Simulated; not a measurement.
These are results of DFT PBE, scalar-relativistic, plane waves, PAW, not measurements. Settings: cutoff 420 eV, Γ-centred meshes spaced at most about 0.3 Å⁻¹, and about 0.25 Å⁻¹ or finer for metals (2π included), Gaussian smearing. Spin is collinear in cells that carry moments; the others ran without spin or lost their moments.

Each guess is relaxed in cell and atoms at zero pressure, on a coarse mesh first where it starts far from rest and then on a converged one. The steps can't lower the symmetry of the start, but it can rise. Energies are static (0 K, no zero-point motion).

Two unrelaxed guesses for Li2TiO2:

A. (collinear spin from parallel moments)

```yaml
crystal:
  lattice:
    - [4.15979, 0.00000, 0.00000]
    - [-2.07990, 3.60249, 0.00000]
    - [0.00000, 0.00000, 3.54148]
  atoms:
    - { symbol: Li, position: [0.33333, 0.66667, 0.15662] }
    - { symbol: Li, position: [0.66667, 0.33333, 0.15662] }
    - { symbol: Ti, position: [0.00000, 0.00000, 0.08043] }
    - { symbol: O, position: [0.33333, 0.66667, 0.65556] }
    - { symbol: O, position: [0.66667, 0.33333, 0.65556] }
```

B. (collinear spin from parallel moments)

```yaml
crystal:
  lattice:
    - [3.07557, 0.00000, 0.00000]
    - [0.00000, 3.07557, 0.00000]
    - [0.00000, 0.00000, 5.85762]
  atoms:
    - { symbol: Li, position: [0.00000, 0.00000, 0.67255] }
    - { symbol: Li, position: [0.00000, 0.00000, 0.32745] }
    - { symbol: Ti, position: [0.00000, 0.00000, 0.00000] }
    - { symbol: O, position: [0.50000, 0.50000, 0.00000] }
    - { symbol: O, position: [0.50000, 0.50000, 0.50000] }
```

Question: Where do they end, and which end is lower?

Answer: B ends lower, by 199 meV/atom. A: P6mm at 10.6 Å³/atom → P6/mmm at 9.8 Å³/atom; B: P4/mmm at 11.1 Å³/atom → P4/mmm at 13.7 Å³/atom. Counting O atoms around Li and Ti (those within 1.25 times the shortest such distance or 1.15 times the sum of covalent radii), the end of A has Li 2, Ti 6 and the end of B has Li 4, Ti 4. End of A. Conventional cell: a = 3.914 Å, c = 3.675 Å. Li has 2 O at 1.84 Å, 3 Li at 2.26 Å, 6 O at 2.91 Å and 6 Ti at 2.91 Å; Ti has 6 O at 2.26 Å and 12 Li at 2.91 Å; around O lie 2 Li at 1.84 Å, 3 O at 2.26 Å and 3 Ti at 2.26 Å. End of B. Conventional cell: a = 2.787 Å, c = 8.821 Å. Li has 1 Li at 1.90 Å and 4 O at 2.19 Å; Ti is surrounded by 4 O at 1.97 Å and 4 Ti at 2.79 Å; O on its first site has 4 Ti at 1.97 Å; 1 more site not described.

Ends held by symmetry can be saddle points. Neither end is the lowest form computed: that has space group Immm (No. 71) and lies 0.56 eV/atom below the better end. Another magnetic order may lie lower. Some candidate types were left out of the draw beforehand, so a known form may be missing.
